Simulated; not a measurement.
A crystal relaxed with r2SCAN has space group Cm (No. 8) and a = 11.047 Å, b = 3.329 Å, c = 5.792 Å, β = 99.9°.

| atom | site | x | y | z |
| --- | --- | --- | --- | --- |
| P | 2a | 0.4952 | 0.5000 | 0.9914 |
| P | 2a | 0.0017 | 0.5000 | 0.5068 |
| P | 2a | 0.2520 | 0.0000 | 0.7484 |
| Xx | 2a | 0.2500 | 0.5000 | 0.2513 |
| B | 2a | 0.0445 | 0.5000 | 0.1819 |
| B | 2a | 0.0674 | 0.0000 | 0.6877 |
| B | 2a | 0.3154 | 0.5000 | 0.9123 |
| B | 2a | 0.3236 | 0.0000 | 0.4702 |

With r2SCAN the valence top lies at Γ and the conduction bottom at k = (0.414, 0.414, -0.182), 0.72 eV higher; the smallest vertical gap, at k = (0.414, 0.414, -0.182), is 1.09 eV. With HSE06 the valence top lies at Γ and the conduction bottom at k = (0.414, 0.414, -0.182), 1.23 eV higher; the smallest vertical gap, at k = (0.414, 0.414, -0.182), is 1.59 eV. The PBE0 gap is indirect, 1.91 eV (Γ to k = (0.414, 0.414, -0.182)), below the direct gap of 2.29 eV at k = (0.414, 0.414, -0.182). Meshes: r2SCAN 8×8×4, HSE06 4×4×4, PBE0 4×4×4. r2SCAN's ε∞ is 9.6, 9.5 and 9.6 along x, y and z.

Question: Which element is Xx?
A. Bi
B. Sb
C. N
D. V

Answer: B. Xx is Sb: an ordered 8-atom cell of B4SbP3 on the zincblende lattice (Cm). P is surrounded by 4 B at 1.96–2.05 Å; P is surrounded by 4 B at 1.94–2.03 Å; P is surrounded by 4 B at 1.91–2.01 Å; Sb is surrounded by 4 B at 2.16–2.24 Å and 2 Sb at 3.33 Å; B is surrounded by 3 P at 2.02 Å and 1 Sb at 2.24 Å; B is surrounded by 4 P at 2.01–2.05 Å; B is surrounded by 3 P at 1.96–1.98 Å and 1 Sb at 2.21 Å; B is surrounded by 2 P at 1.91–1.94 Å and 2 Sb at 2.16 Å.

Simulation only: spin-unpolarised, and no claim that this is the phase found in nature.

No spin-orbit coupling is included; it can move band edges with weight on the heavy atoms by tenths of an eV.

Where an edge lies off the special points, it is a point of the mesh or the k point where a search put PBE's edge or least direct gap, reused for the other functionals, whose own edges may lie a little apart.

Coordinates of k points refer to the reciprocal vectors of the primitive cell of the runs.

The meshes of the hybrids are coarse, so their gaps aren't converged to the digits shown.

Cost: 7 timed runs behind this (inputs of 8 atoms) took 5.1 s to 3.8 min of wall time each (median 26 s), on 4 threads of Intel Xeon 6975P-C (Granite Rapids). For example: PBE band structure, 5.1 s; r2SCAN single point, 6.8 s; PBE relaxation, 24 s; r2SCAN relaxation, 26 s; HSE06 single point, 72 s; PBE0 single point, 84 s. Launch command: `dft run input.yaml --threads 4 --pin off --max-ram 6451MiB --backend cpu --events-out ev --progress --plain --runs-dir out`. The times give a sense of scale, and aren't a controlled comparison. The hosts were shared, and the program was a development build.
